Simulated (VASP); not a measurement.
# Ge: convergence, self-consistent run

Ge, P-1 (no. 2), 2 atoms in the cell. PBE; PAW potentials Ge_d (PBE set). VASP 6.6.1. The atoms are moved at random off their ideal places.

Wanted: energy within 1 meV/atom; forces within 0.005 eV/Å; pressure within 0.1 GPa.

POSCAR:
```
Ge
1.0
    0.0000000000      2.8289100000      2.8289100000
    2.8289100000      0.0000000000      2.8289100000
    2.8289100000      2.8289100000      0.0000000000
Ge
2
Direct
    0.7475720000      0.7528100000      0.7478460000
    0.4956110000      0.5029590000      0.5022330000
```

## One numerical tag moved

| One numerical tag moved | Energy less reference (meV/atom) | Forces, largest deviation (eV/Å) | Pressure (GPa) | SCF iterations |
|---|---|---|---|---|
| default | 0.0 | 0.0000 | 3.59 | 12 |
| DEPER = 0.6 | 0.0 | 0.0000 | 3.60 | 12 |
| WEIMIN = 0.0 | 0.0 | 0.0000 | 3.59 | 12 |
| NDAV = 2 | 0.0 | 0.0000 | 3.59 | 12 |
| LMAXPAW = -1 | 5.3 | 0.0016 | 3.70 | 13 |
| LCORR = F | 0.0 | 0.0001 | 3.61 | 12 |
| EBREAK = 0.0001 | 0.0 | 0.0000 | 3.54 | 17 |
| NBLK = 64 | 0.0 | 0.0000 | 3.59 | 12 |
| NDAV = 8 | 0.0 | 0.0000 | 3.59 | 12 |

Chosen: default.

## The input

INCAR:
```
SYSTEM = Ge
PREC = Accurate ; ENCUT = 520
EDIFF = 1E-7 ; ISMEAR = 0
SIGMA = 0.02 ; LREAL = .False.
LASPH = .True. ; ALGO = Normal
NELM = 100 ; ISIF = 2
LWAVE = .False. ; LCHARG = .False.
```

KPOINTS:
```
k-points
0
Gamma
  7 7 7
```

Commands:
```
cat potpaw_PBE.64/Ge_d/POTCAR > POTCAR
mpirun -np 1 vasp_std > vasp.out
```

The chosen input took VASP 6.6.1 55 s on 1 core (Intel Xeon Platinum 8559C (Emerald Rapids)), a shared host.

## An input that fails: LMAXPAW = -1 without LASPH

It runs to its end, but against the unchanged starting input it is off by 5.3 meV/atom in the energy, 0.0016 eV/Å in the forces, 0.11 GPa in the pressure.

Changes against the starting input:
```
- LASPH = True
+ LASPH = False
+ LMAXPAW = -1
```
